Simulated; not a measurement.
# Ti on a La site in LaBr2

Level of theory: PBEsol, no spin polarisation, scalar-relativistic; plane waves to 420 eV (PAW set soft_2), k-mesh 3×3×2 shifted by half a step.

The relaxed host crystal (no gap at this level of theory):

```cif
data_structure
_symmetry_space_group_name_H-M 'P 1'
_symmetry_Int_Tables_number 1
_cell_length_a 4.0647
_cell_length_b 4.0647
_cell_length_c 13.9215
_cell_angle_alpha 90.000
_cell_angle_beta 90.000
_cell_angle_gamma 120.000
_cell_volume 199.20
loop_
_atom_site_label
_atom_site_type_symbol
_atom_site_fract_x
_atom_site_fract_y
_atom_site_fract_z
_atom_site_occupancy
La1 La 0.33333 0.66667 0.25000 1
La2 La 0.66667 0.33333 0.75000 1
Br1 Br 0.33333 0.66667 0.61462 1
Br2 Br 0.66667 0.33333 0.11462 1
Br3 Br 0.66667 0.33333 0.38538 1
Br4 Br 0.33333 0.66667 0.88538 1
```

Supercell of 24 atoms, rows of the matrix [[-2,0,0],[0,-2,0],[0,0,1]] times the cell vectors; Ti on a La site at (0.333, 0.667, 0.250) in fractions of the cell above. Atoms are relaxed at the host's cell, from a start shaken by 0.03 Å near the defect. The cell loses 1 of its 8 La, so this is a heavily doped crystal.

Distances from the Ti atom (Å), by shell of the perfect crystal:

| shell | perfect crystal | relaxed, charge 0 |
| --- | --- | --- |
| 6 Br | 3.01 | 2.69 |

```
charge  gap of the cell on the mesh (eV)
     0                              0.00
```

Formation energy of the neutral defect: 2.33 eV, taking atoms from and to the elements' standard states (no corrections for gases), so it belongs to those chemical potentials alone.

Relaxed cell at charge 0:

```
LaBr2 Ti_La charge 0
1.0
    -8.1295    0.0000    0.0000
     4.0647   -7.0403    0.0000
     0.0000    0.0000   13.9215
Ti La Br
1 7 16
Direct
  0.3329 0.1656 0.2500
  0.3294 0.6639 0.2500
  0.8346 0.1691 0.2500
  0.8347 0.6640 0.2500
  0.1667 0.3330 0.7500
  0.1666 0.8332 0.7500
  0.6663 0.3330 0.7500
  0.6666 0.8332 0.7500
  0.3332 0.1664 0.6149
  0.3330 0.6663 0.6144
  0.8333 0.1667 0.6144
  0.8333 0.6663 0.6144
  0.1858 0.3127 0.1266
  0.1858 0.8714 0.1266
  0.6271 0.3128 0.1266
  0.6662 0.8323 0.1164
  0.1858 0.3127 0.3733
  0.1858 0.8714 0.3734
  0.6272 0.3128 0.3733
  0.6662 0.8323 0.3835
  0.3332 0.1663 0.8850
  0.3330 0.6663 0.8855
  0.8333 0.1667 0.8855
  0.8333 0.6663 0.8855
```

Caveats: small supercell, so energies and levels can be off by tenths of an eV; one random start near the defect, so other minima are possible.

Wall-clock times, where recorded: PBEsol single point (24 atoms), 3.4 s; PBEsol cell relaxation (6 atoms), 14 s; PBEsol relaxation (24 atoms), 2 min. They ran on 8 threads of Arm Neoverse V2. Launch command: `dft run input.yaml --threads 8 --pin off --max-ram 14336MiB --backend cpu --events-out ev --progress --plain --runs-dir out`. This isn't a like-for-like benchmark. The machines were shared with other jobs. The program was a development build.
